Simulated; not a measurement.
These are results of an electronic-structure code, DFT PBE, scalar-relativistic, plane waves, PAW, not measurements. The screen uses 420 eV, coarse Γ-centred meshes (up to 0.6 Å⁻¹ on the start cell), Gaussian smearing of 0.2 eV, tolerances of 0.08 eV/Å and 0.8 GPa and 16 steps at most, with the symmetry of each start kept. No spin polarisation. Energies are free energies per atom, good to about 0.1 eV/atom between metallic cells, end volumes are rough, and groups of ends are read at 0.1 Å.

Two trial cells of Sn₃O₂, not yet relaxed:

A.

Space group P6_3/mmc (No. 194). a = 3.691 Å, b = 3.691 Å, c = 16.279 Å, α = 90.00°, β = 90.00°, γ = 120.00°
```csv
atom,site,symmetry,x,y,z
Sn,4f,3m.,0.3333,0.6667,0.9722
Sn,2d,-6m2,0.3333,0.6667,0.7500
O,4f,3m.,0.3333,0.6667,0.1399
```

B.

Space group P6/mmm (No. 191). a = 5.620 Å, b = 5.620 Å, c = 4.270 Å, α = 90.00°, β = 90.00°, γ = 120.00°
```
atom  site  symmetry       x       y       z
  Sn    3f       mmm  0.5000  0.0000  0.0000
   O    2c      -6m2  0.3333  0.6667  0.0000
```

Question: Which is lower as given, and which after relaxing?

Answer: As given, A is lower by 4.51 eV/atom. Relaxed, A is lower by 0.31 eV/atom, so the order holds. A goes from P6_3/mmc at 19.2 Å³/atom to P6_3/mmc at 19.3 Å³/atom and gains 1.48 eV/atom. B goes from P6/mmm at 23.4 Å³/atom to P6/mmm at 29.9 Å³/atom and gains 5.69 eV/atom. The closest pair in A goes from Sn–Sn at 2.32 Å to Sn–O at 2.28 Å. The closest pair in B goes from Sn–O at 1.62 Å to Sn–O at 2.19 Å. At the end: counting O atoms around Sn (those within 1.25 times the shortest such distance or 1.15 times the sum of covalent radii; the shortest distance is added where it is long for a bond; a slash parts the counts of unlike sites), A has Sn 3/6 from 3.0 Å and B has Sn 2. The lowest end among all the guesses of this search lies 0.29 eV/atom under the better of the two.

Weakly bound directions are ill-defined at this level, which has no dispersion term (P6_3/mmc), and this can change margins and order among such cells.

Of two of the runs behind this (PBE cell relaxation; inputs of 5 to 10 atoms), the shorter needed 59 s of wall time and the longer 61 s, on one thread of Arm Neoverse V2. Launch command: `dft run input.yaml --threads 1 --pin off --max-ram 2560MiB --backend cpu --events-out ev --progress --plain --runs-dir out`. The hosts were shared, so the times are rough. The program was a development build.
